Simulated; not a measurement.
## TlBr, one cell by several methods

```
CELL_PARAMETERS angstrom
0.00000 3.38740 3.38740
3.38740 0.00000 3.38740
3.38740 3.38740 0.00000
ATOMIC_POSITIONS crystal
Tl 0.00000 0.00000 0.00000
Br 0.50000 0.50000 0.50000
```

Atom numbers follow the list: Tl1, Br2.

The structure comes from a relaxation in the same program, started in the rocksalt type, and has space group Fm-3m. Whether it is a known phase or the ground state wasn't checked.

No spin–orbit coupling, which matters for the heavy atoms here.

Methods: DFT, PBE, PAW with the program's default frozen-core files, scalar-relativistic; DFT, PBE, all-electron PAW with datasets made for the crystal, scalar-relativistic; DFT, PBE, all-electron LAPW, scalar-relativistic.

For PAW: a Γ-centred 12×12×12 k mesh, Fermi–Dirac smearing of 0.05 eV, cutoff 420 eV, no spin polarisation. The crystal-made all-electron datasets (AE datasets) take a cutoff of 240 eV at this cell. LAPW targets a basis error of 1 meV/atom. The runs share mesh, smearing and spin set-up. Plane-wave (PAW) pressures include the program's estimate of the Pulay term.

Stress and pressure are positive in compression.

Levels count from the top of the valence band.

```json
{"quantity": "pressure (GPa)", "PAW": "0.00", "AE datasets": "0.00", "LAPW": "0.00"}
{"quantity": "band gap (eV)", "PAW": "2.304", "AE datasets": "2.304", "LAPW": "2.304"}
{"quantity": "highest filled level at K (eV)", "PAW": "-1.206", "AE datasets": "-1.205", "LAPW": "-1.205"}
{"quantity": "lowest empty level at K (eV)", "PAW": "4.179", "AE datasets": "4.180", "LAPW": "4.180"}
{"quantity": "highest filled level at X (eV)", "PAW": "-1.906", "AE datasets": "-1.906", "LAPW": "-1.906"}
{"quantity": "lowest empty level at X (eV)", "PAW": "5.160", "AE datasets": "5.159", "LAPW": "5.159"}
```

PAW's pressure differs from the LAPW value by about 0.01 GPa or less. Datasets made for the crystal and LAPW share parts of one code, so their agreement isn't an independent check.

Run times: 3 timed runs behind this (inputs of 2 atoms) took 8.5 to 21 s of wall time each, on one thread (processor not recorded). Launch command: `dft run input.yaml --threads 1 --pin off --max-ram 2048MiB --backend cpu --events-out ev --progress --plain --runs-dir out`. The program was a development build.
